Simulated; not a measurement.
Theory: DFT PBE, scalar-relativistic, plane waves, PAW. All cells share a 420 eV cutoff and Γ-centred k meshes spaced about 0.3 Å⁻¹ or finer (0.25 for metals, 2π included). Collinear spin where magnetic atoms keep a moment.

All energies are static (0 K, no zero-point motion).

Compare these two cells of Na₂Pd₂O₃, each relaxed at this level.

A. (no moments)

```xyz
7
Lattice="-2.2233 2.2233 4.7564 2.2233 -2.2233 4.7564 2.2233 2.2233 -4.7564" Properties=species:S:1:pos:R:3 pbc="T T T"
Na    2.2233    0.0000    0.0000
Na    0.0000    2.2233    0.0000
Pd    0.0000    0.0000    6.9576
Pd    0.0000    0.0000    2.5553
O     0.0000    2.2233    2.3782
O     2.2233    0.0000    2.3782
O     0.0000    0.0000    4.7564
```

B. (ferromagnetic moments up to 0.3 μB)

```xyz
7
Lattice="-2.3307 2.3307 4.0366 2.3307 -2.3307 4.0366 2.3307 2.3307 -4.0366" Properties=species:S:1:pos:R:3 pbc="T T T"
Na    0.0000    0.0000    6.2177
Na    0.0000    0.0000    1.8555
Pd    0.0000    2.3307    0.0000
Pd    2.3307    0.0000    0.0000
O     2.3307    0.0000    2.0183
O     0.0000    2.3307    2.0183
O     0.0000    0.0000    4.0366
```

**Question.** Which arrangement of the elements on these sites is preferred, and by what margin?

**Answer.** B is lower, by 108 meV/atom. The two share one framework of sites and differ in which element sits where. A has space group I4/mmm (No. 139), 13.4 Å³/atom and no gap on its mesh; B has space group I4/mmm (No. 139), 12.5 Å³/atom and no gap. Counting O atoms around Na and Pd (those within 1.25 times the shortest such distance or 1.15 times the sum of covalent radii; a plus sign parts nearer from farther groups), A has Na 4, Pd 5 and B has Na 5, Pd 2+2. Their magnetic states differ too, which can make part of the margin. The denser one is the lower, and pressure would at first widen the difference. In A, Na is surrounded by 2 O at 2.22 Å, 2 O at 2.38 Å, 4 Pd at 3.13 Å and 4 Na at 3.14 Å; Pd is surrounded by 5 O at 2.20–2.23 Å and 4 Na at 3.13 Å; O on a site of symmetry -4m2 is surrounded by 4 Pd at 2.23 Å and 2 Na at 2.38 Å; 1 more site not described. In B, Na is surrounded by 1 O at 2.18 Å, 4 O at 2.34 Å, 4 Pd at 2.98 Å and 4 Pd at 3.19 Å; around Pd lie 2 O at 2.02 Å, 2 O at 2.33 Å, 4 Na at 2.98 Å and 4 Na at 3.19 Å; around O on a site of symmetry -4m2 lie 2 Pd at 2.02 Å and 4 Na at 2.34 Å; 1 more site not described. Both come from trial cells of a structure search.

Another magnetic order may lie lower. Trial moments fell under 0.15 μB along the way in I4/mmm; another start might hold them. Cells relaxed within their symmetry can be saddle points.

Wall time of the runs, where recorded: PBE single point (2 runs, 7 atoms), 36 s each on one thread; PBE cell relaxation (2 runs, 7 atoms), 2.6 to 4.8 min each on one thread; PBE phonon run, 9.5 min on 3 threads. They ran on Arm Neoverse V1. Launch command of the longest: `dft run input.yaml --threads 3 --pin off --max-ram 7680MiB --backend cpu --events-out ev --progress --plain --runs-dir out`. Each time covers all that its run computed. The hosts were shared, so the times are rough. The program was a development build.
